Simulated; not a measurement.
The cell is La4Lu2O9 on the sites of the B-type structure (relaxed group Cm); cell and atoms were relaxed with r2SCAN. Space group Cm (No. 8), monoclinic; a = 14.608 Å, b = 3.614 Å, c = 8.985 Å, β = 100.6° in the conventional setting, 15.54 Å³ an atom. La has 7 O at 2.36–2.68 Å; La has 7 O at 2.33–2.75 Å; La has 6 O at 2.35–2.55 Å; La has 7 O at 2.36–2.75 Å; Lu has 6 O at 2.16–2.43 Å; Lu has 6 O at 2.20–2.50 Å; O has 1 Lu at 2.20 Å and 4 La at 2.57–2.60 Å; O has 3 Lu at 2.20–2.29 Å and 1 La at 2.46 Å (further sites aren't listed).

```xyz
15
Lattice="7.3038 -1.8072 -0.0265 7.3038 1.8072 -0.0265 -1.6228 0.0000 8.8373" Properties=species:S:1:pos:R:3 pbc="T T T"
La    4.5437    0.0000    4.4957
La    8.5103    0.0000    4.2692
La   13.8280    0.0000    1.5347
La    3.0461    0.0000    7.6135
Lu    9.8651    0.0000    1.1649
Lu   -0.8990    0.0000    7.2461
O    11.6821    0.0000    6.3282
O     0.8057    0.0000    8.6331
O     2.1420    0.0000    5.4313
O     6.7603    0.0000    5.9938
O     6.4183    0.0000    3.0615
O     7.1793    0.0000   -0.1131
O    11.8300    0.0000    0.2704
O    11.0131    0.0000    3.1394
O     1.4717    0.0000    2.3945
```

The questions ask for values computed with a plane-wave code on this geometry. Note: simulated data, non-magnetic, for a generated structure that need not be the stable one.

**Question.** Is there a gap with PBE, and of what kind?

**Answer.** With PBE the valence top lies at Γ–C (0.94 of the way from Γ) and the conduction bottom at Y₂, 3.23 eV higher; the smallest vertical gap, at Y₂, is 3.41 eV.

**Question.** How does the gap change from PBE to PBE+SOC (8×8×4)?

**Answer.** With PBE+SOC the valence top lies at Γ–C (0.94 of the way from Γ) and the conduction bottom at Y₂, 3.19 eV higher; the smallest vertical gap, at Y₂, is 3.37 eV. The gap differs by -0.04 eV from PBE's.

**Question.** What does PBE0 give for the gap (4×4×2 mesh)?

**Answer.** With PBE0 the valence top lies at Γ–C (0.94 of the way from Γ) and the conduction bottom at Y₂, 5.46 eV higher; the smallest vertical gap, at Y₂, is 5.69 eV. The gap differs by +2.23 eV from PBE's.

**Question.** How strongly does the crystal screen a field with clamped ions (r2SCAN)?

**Answer.** ε∞: a tensor with principal values 4.19, 4.35, 4.36. Born charges, averaged over directions: La +4.04 to +4.10, Lu +3.65 to +3.70, O -2.77 to -2.51 e. The program notes that the ground state's band table doesn't vouch for all the bands that the response reads.

Only the levels marked +SOC include spin-orbit coupling.

Where an edge lies off the special points, it is a point of the mesh or the k point where a search put PBE's edge or least direct gap, reused for the other functionals, whose own edges may lie a little apart.

The meshes of the hybrids are coarse, so their gaps aren't converged to the digits shown.

Time and hardware: 6 timed runs behind this (inputs of 15 atoms) took 9.4 s to 5.9 min of wall time each (median 52 s), on one NVIDIA H100 GPU, with 2 threads of AMD EPYC 7R13 (Zen 3). Among them: PBE band structure, 9.4 s; r2SCAN relaxation, 37 s; PBE relaxation, 68 s; PBE0 single point, 2.6 min. This isn't a like-for-like benchmark. The hosts were shared, and the program was a development build.
